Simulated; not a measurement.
SrGeO3, cubic perovskite, relaxed with r2SCAN: it is cubic, Pm-3m (No. 221); a = 3.803 Å in the conventional setting, 11.00 Å³ an atom. Sr is surrounded by 12 O at 2.69 Å; Ge is surrounded by 6 O at 1.90 Å; O is surrounded by 2 Ge at 1.90 Å and 4 Sr at 2.69 Å. The cell was then strained (x, y and z are the cube axes), with the atoms relaxed again; stress is positive in compression. All values are calculated for a non-magnetic cell, which may be hypothetical.

- Uniaxial -1.0 % along x, other directions held: r2SCAN's stress changes by +3.49 GPa along the strain and +1.27 GPa across it.
- Epitaxial strain of -0.5 % in the (001) plane: the free normal strain is +0.38 % and the in-plane stress changes by +1.86 GPa.

(1) Estimate C₁₁, C₁₂ and the bulk modulus from the uniaxial step.

(2) What do the film's normal strain and stress say about the elastic constants?

(3) How much elastic energy does the film store, with 11.00 Å³ an atom?

## Answers

(1) With compression positive, C₁₁ ≈ −Δσ∥/ε = (-3.49)/(-0.0100) = 349 GPa and C₁₂ ≈ (-1.27)/(-0.0100) = 127 GPa; B = (C₁₁ + 2C₁₂)/3 = 201 GPa. A one-sided step carries third-order terms: it reads high by some per cent.

(2) ε⊥/ε∥ = (+0.0038)/(-0.0050) = -0.76, which linear elasticity sets to −2C₁₂/C₁₁ = -0.73 from the uniaxial step. The biaxial modulus is M = −Δσ/ε∥ = 372 GPa (C₁₁ + C₁₂ − 2C₁₂²/C₁₁ = 384 GPa).

(3) u = M ε∥² = −Δσ ε∥ = -1.86 × (-0.0050) = 0.0093 GPa, and 1 GPa Å³ is 6.2415 meV: 0.64 meV an atom. The total energies of the two runs differ by 0.64 meV an atom.

Cost: 3 timed runs behind this (r2SCAN single point; inputs of 5 atoms) took 4.1 to 6.9 s of wall time each, on 4 threads of AMD EPYC (Zen 3). Launch command: `dft run input.yaml --threads 4 --pin off --max-ram 4608MiB --backend cpu --events-out ev --progress --plain --runs-dir out`. The hosts were shared with other jobs. The program was a development build.
